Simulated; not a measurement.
Structures of ReAu₃: which is lowest?

Plane-wave DFT with scalar-relativistic PAW potentials, cutoff 420 eV, Γ-centred meshes chosen by cell and gap, Gaussian smearing with energies taken to zero width. Every cell was relaxed (cell and atoms) in a run of its own, within the symmetry of its start. Functional: PBE.

Relaxed structures (starts from databases or built by putting these elements on another compound's sites):
A. Pm-3m, 4 atoms in the computed cell, a = 4.095 Å; sites (symmetry × multiplicity) Re m-3m × 1, Au 4/mm.m × 3; start: built
B. Pm-3n, 8 atoms in the computed cell, a = 5.198 Å; sites (symmetry × multiplicity) Re m-3. × 2, Au -4m.2 × 6; start: built

Task: Rank them by energy. Could pressure change the order?

Result:
```tsv
structure	group	E − E(lowest) (meV/atom)	V (Å³/atom)	gap on mesh (eV)
A	Pm-3m	0.0	17.16	0.00
B	Pm-3n	115	17.56	0.00
```

A is lowest, 115 meV/atom under B. The lowest is also the densest of these, so pressure wouldn't bring one of the others in at first order. Other structures may lie lower than all of these, and vibrations aren't counted.

Spin-orbit coupling is left out, which matters for the bands of heavy elements.

Of two timed runs behind this (PBE cell relaxation; inputs of 4 to 8 atoms), the shorter needed 74 s of wall time and the longer 2 min, on one thread of Arm Neoverse V1. Launch command: `dft run input.yaml --threads 1 --pin off --max-ram 2560MiB --backend cpu --events-out ev --progress --plain --runs-dir out`. The hosts were shared, so the times are rough. The program was a development build.
